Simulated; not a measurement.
Start of a relaxation of TiReS3:

```cif
data_structure
_symmetry_space_group_name_H-M 'Cmmm'
_symmetry_Int_Tables_number 65
_cell_length_a 6.1440
_cell_length_b 6.2181
_cell_length_c 4.3768
_cell_angle_alpha 90.000
_cell_angle_beta 90.000
_cell_angle_gamma 90.000
_cell_volume 167.21
loop_
_atom_site_label
_atom_site_type_symbol
_atom_site_symmetry_multiplicity
_atom_site_Wyckoff_symbol
_atom_site_fract_x
_atom_site_fract_y
_atom_site_fract_z
_atom_site_occupancy
Ti1 Ti 2 b 0.50000 0.00000 0.00000 1
Re1 Re 2 d 0.00000 0.00000 0.50000 1
S1 S 2 a 0.00000 0.00000 0.00000 1
S2 S 4 f 0.25000 0.25000 0.50000 1
```

Method: DFT PBE, scalar-relativistic, plane waves, PAW. Cutoff 420 eV, Gaussian smearing, Γ-centred meshes. Cell and atoms relax first on a coarse mesh and then on a finer one. In between, the cell is made exact in the group found at 0.06 Å. In metals the finer mesh still leaves noise of several meV/atom or more. The steps can't lower the symmetry of their start. Collinear spin, starting moments Ti 1.0; Re 1.0 μB.

A guess keeps its type if space group and coordination stay and the shape of the cell changes little (axis ratios within about 15 %, angles within 6°); the volume may change.

Q: Does this structure survive the relaxation?

A: It keeps its type. The symmetry stays Cmmm (No. 65). The volume per atom grows by 18.8 %, from 16.7 to 19.9 Å³. The shortest distance goes from 2.19 Å (Re–S) to 2.28 Å (Re–S). Counting neighbours within 15 % of an atom's shortest distance, the start has Re 6, S 2, Ti 12 and the end Re 6, S 2, Ti 12.

The last run used collinear spin, an 8×8×8 mesh for its 5-atom cell and Gaussian smearing of 0.10 eV. Spin–orbit coupling, which can matter for Re, is left out. Another magnetic order may lie lower. Symmetry constrained the relaxation, so the result can be a saddle point.

Wall-clock times with 5 atoms in the input, where recorded: PBE single point, 11 s; PBE cell relaxation (2 runs), 73 s to 5.4 min each. They ran on one thread of Arm Neoverse V2. Launch command: `dft run input.yaml --threads 1 --pin off --max-ram 2560MiB --backend cpu --events-out ev --progress --plain --runs-dir out`. Each time covers all that its run computed. The hosts were shared, and the program was a development build.
